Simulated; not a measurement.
# What DFT gives for ZrRu

```xyz
2
Lattice="3.1314 0.0000 0.0000 0.0000 3.1314 0.0000 0.0000 0.0000 3.1314" Properties=species:S:1:pos:R:3 pbc="T T T"
Ru    1.5657    1.5657    1.5657
Zr    0.0000    0.0000    0.0000
```

The numbers come from plane-wave PAW DFT: PBEsol, spin-orbit coupling, 420 eV, 11×11×11 Γ-centred k points, fermi-dirac occupations (width 0.1082 eV). Nothing was relaxed.

The state carries no moments; the state need not be the lowest.

Problem. Which element gives electrons and which takes them?

Solution. Bader charges in e: Zr +1.33, Ru -1.33. In the mean Zr gives up most and Ru takes most.

Problem. Is there a gap?

Solution. It is a metal, with about 0.54 states/eV a cell as the mean within 0.25 eV of the Fermi level, mostly Ru d (46 %) and Zr d (37 %).

Problem. What is the formation energy?

Solution. -0.54 eV an atom against the elements' usual phases (free molecules for gases, crystals otherwise, with no correction for O₂ or N₂), so it is bound against them; other compounds may still compete. Relaxing would lower it.

Problem. Is the cell too large or too small?

Solution. The pressure is 22.9 GPa (compression positive), so with the atoms held at these fractions the cell would first expand.

Origin: a known structure type with other elements, at an estimated volume, so it need not be a known compound. Caveats: atoms or cell far from equilibrium.

Timing: the run behind this (2 atoms in its input) took 17 s (wall time) on 2 threads of Arm Neoverse V2, with a peak memory of 0.51 GiB. The command was `dft run input.yaml --threads 2 --pin off --max-ram 5120MiB --backend cpu --events-out ev --progress --plain --runs-dir out`. The host was shared with other jobs. The program was a development build.
